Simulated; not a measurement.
PdAu, 2 atoms in the cell. It takes space group Fm-3m (No. 225, cubic). Conventional cell: a = 4.869 Å, b = 4.869 Å, c = 4.869 Å, α = 90.00°, β = 90.00°, γ = 90.00°. Around Pd (site symmetry m-3m) lie 6 Au at 2.43 Å. Au (site symmetry m-3m) has 6 Pd at 2.43 Å as nearest neighbours. The cell was built by a generator and needn't be a form met in nature.

```yaml
Program: an electronic-structure code
Task: single point
Functional: PBE
Potentials_or_basis: all-electron LAPW, scalar-relativistic
Cutoff: 358 eV (chosen from the basis error)
Basis_error_allowed: 0.001 eV/atom
k_mesh: 9 × 9 × 9
Occupations: fermi-dirac, width 0.05 eV
Spin: no spin polarisation
```

Potentials or basis: all-electron LAPW, scalar-relativistic.

Launch:

```console
$ dft run input.yaml --threads 1 --pin off --max-ram 3072MiB --backend cpu --events-out ev --progress --plain --runs-dir out
```

Hardware: 1 thread of Arm Neoverse V1 (shared host).

Task: Estimate the wall time of this run.

Result: It took 25 s on 1 thread of Arm Neoverse V1, on a shared host, peak memory 0.4 GiB. Counts: scf iterations 10, plane waves 459, k points 35, bands 50.
